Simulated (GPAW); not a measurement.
Runs of GPAW 26.7.0 on CrTe. Symmetry: Fm-3m, No. 225, cubic system. The conventional cell has a = 5.979 Å, b = 5.979 Å, c = 5.979 Å, α = 90.00°, β = 90.00°, γ = 90.00°. Around Cr (site symmetry m-3m) lie 6 Te at 2.99 Å. Te (site symmetry m-3m) has 6 Cr at 2.99 Å as nearest neighbours. The cell comes from a database or a generator and needn't be the stable form of this composition.

| level | potentials or basis | spin | U | fixed moment (μB) | gap on the mesh (eV) | pressure (GPa) | moment (μB) |
| --- | --- | --- | --- | --- | --- | --- | --- |
| PBE+U | GPAW PAW data sets (gpaw-data 1.2.1), pw | collinear, random start | Cr d U = 5 eV | - | none | -2.4 | 4.00 |
| PBE+U | GPAW PAW data sets (gpaw-data 1.2.1), pw | collinear, ferromagnetic start | Cr d U = 5 eV | - | none | -2.4 | 4.00 |
| PBE+U | GPAW PAW data sets (gpaw-data 1.2.1), pw | collinear, ferromagnetic start | Cr d U = 5 eV | 1.0 | - | -6.2 | 1.00 |
| PBEsol+U | PAW data sets generated in the run's folder for this functional, pw | collinear, random start | Cr d U = 2 eV | - | none | (a) | 4.00 |

Alike in all rows: task single point; cell as given; k mesh 6 × 6 × 6; cutoff (eV) 600; smearing gaussian 0.05 eV.

**Question.** Estimate the missing entries.

**Answer.** (a) -7.1.

Caveats: a cell with one magnetic atom can't hold antiferromagnetic order, which such compounds often take; the U is typed as a test and isn't derived for this compound; the total moment is fixed, so each spin has its own Fermi level (some runs).

A k mesh can miss the band edges, and the runs leave out spin-orbit coupling on Te.

A gap of «none» marks a metal or a gap under the smearing width.

Wall-clock times with 2 atoms in the input: PBE+U single point (3 runs), 23 to 30 s each; PBEsol+U single point, 26 s. They ran on one thread of Arm Neoverse V1. This isn't a like-for-like benchmark. The hosts were shared with other jobs.
